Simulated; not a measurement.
Method: DFT PBE, scalar-relativistic, plane waves, PAW. All cells share a 420 eV cutoff and Γ-centred k meshes spaced about 0.3 Å⁻¹ or finer (0.25 for metals, 2π included). Collinear spin where magnetic atoms keep a moment.

Relaxed structures of Mn3B2P, with energies over the first row. Coordination counts B or P atoms around Mn (for each partner element, those within 1.25 times its shortest distance or 1.15 times the sum of covalent radii, where it is the nearest in units of that sum or under 1.3; a plus sign parts groups by distance over the sum of covalent radii; a slash parts the counts of unlike sites).

| # | form | sites | V (Å³/atom) | coordination | ΔE (meV/atom) | moments |
| --- | --- | --- | --- | --- | --- | --- |
| 1 | P-3m1 | Mn 2d, 1b; B 2d; P 1a | 10.4 | Mn 6 | 0 | ferromagnetic moments up to 2.1 μB |
| 2 | P-4m2 | Mn 2g, 1b; B 2g; P 1a | 9.6 | Mn 7/8 | 19 | ferromagnetic moments up to 2.2 μB |
| 3 | P-3m1 | Mn 2d, 1a; B 2d; P 1b | 9.5 | Mn 4+3/6+2 | 21 | ferromagnetic moments up to 1.0 μB |
| 4 | P4/mmm | Mn 1a, 2g; B 2h; P 1d | 8.9 | Mn 8 | 75 | no moments |

A further structure, relaxed alike (ferromagnetic moments up to 1.6 μB):

```yaml
crystal:
  lattice:
    - [5.10767, 0.00000, 0.00000]
    - [-2.55384, 4.42337, 0.00000]
    - [0.00000, 0.00000, 2.87506]
  atoms:
    - { symbol: Mn, position: [0.50000, 0.00000, 0.00000] }
    - { symbol: Mn, position: [0.00000, 0.50000, 0.00000] }
    - { symbol: Mn, position: [0.50000, 0.50000, 0.00000] }
    - { symbol: B, position: [0.33333, 0.66667, 0.50000] }
    - { symbol: B, position: [0.66667, 0.33333, 0.50000] }
    - { symbol: P, position: [0.00000, 0.00000, 0.00000] }
```

Question: Where does it fall in the ranking, and at what energy?

Answer: It falls between rows 3 and 4, 54 meV/atom above row 1, with space group P6/mmm (No. 191) and 10.8 Å³/atom. Counting B or P atoms around Mn, this cell and row 1 both have Mn 6. Around Mn lie 4 B at 2.06 Å, 2 P at 2.55 Å and 4 Mn at 2.55 Å; B is surrounded by 6 Mn at 2.06 Å; P is surrounded by 6 Mn at 2.55 Å and 2 P at 2.88 Å.

For metals, differences of a few meV/atom aren't resolved. Another magnetic order may lie lower. Trial moments fell under 0.15 μB along the way in P4/mmm; another start might hold them. Cells relaxed within their symmetry can be saddle points.

Run times: 6 of the runs behind this (PBE cell relaxation; inputs of 6 atoms) needed 84 s to 4.5 min of wall time each (median 2.6 min), on one thread of Arm Neoverse V1. Launch command: `dft run input.yaml --threads 1 --pin off --max-ram 2560MiB --backend cpu --events-out ev --progress --plain --runs-dir out`. The hosts were shared, so the times are rough. The program was a development build.
